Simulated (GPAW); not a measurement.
Runs of GPAW 26.7.0 on ZrC. It takes space group F-43m (No. 216, cubic). Conventional cell: a = 5.091 Å, b = 5.091 Å, c = 5.091 Å, α = 90.00°, β = 90.00°, γ = 90.00°. Around Zr (site symmetry -43m) lie 4 C at 2.20 Å. C (site symmetry -43m) is surrounded by 4 Zr at 2.20 Å. The cell was built by a generator and needn't be a form met in nature.

```csv
level,potentials or basis,gap on the mesh (eV),pressure (GPa),relaxed volume (Å³/atom)
r2SCAN,"GPAW PAW data sets (gpaw-data 1.2.1), pw",(c),0.0,16.38
RPBE,"the program's PAW data sets (release 1.2.1) made for this functional, pw",0.53,0.0,(a)
LDA,"the program's PAW data sets (release 1.2.1) made for this functional, pw",0.49,0.0,15.60
PW91,"PAW data sets generated in the run's folder for this functional, pw",(b),0.0,16.36
PBE,"GPAW PAW data sets (gpaw-data 1.2.1), pw",0.50,0.0,16.40
```

Alike in all rows: task relaxation of cell and atoms; no spin polarisation; cell relaxed; k mesh 8 × 8 × 8; cutoff (eV) 800; smearing fermi-dirac 0.05 eV.

Task: Fill in the values left out.

Result: (a) 16.73; (b) 0.52; (c) 0.72.

Caveats: the real-space grid changes only in steps as the cell moves; the PAW data sets were made with another functional, which shifts forces and pressure a little (some runs).

A k mesh can miss the band edges, and the runs leave out spin-orbit coupling on Zr.

Wall time of the runs with 2 atoms in the input: PBE cell relaxation, 45 s; RPBE cell relaxation, 46 s; PW91 cell relaxation, 47 s; LDA cell relaxation, 61 s; r2SCAN cell relaxation, 3.4 min. They ran on one thread of Arm Neoverse V1. Each time covers all that its run computed. The hosts were shared with other jobs.
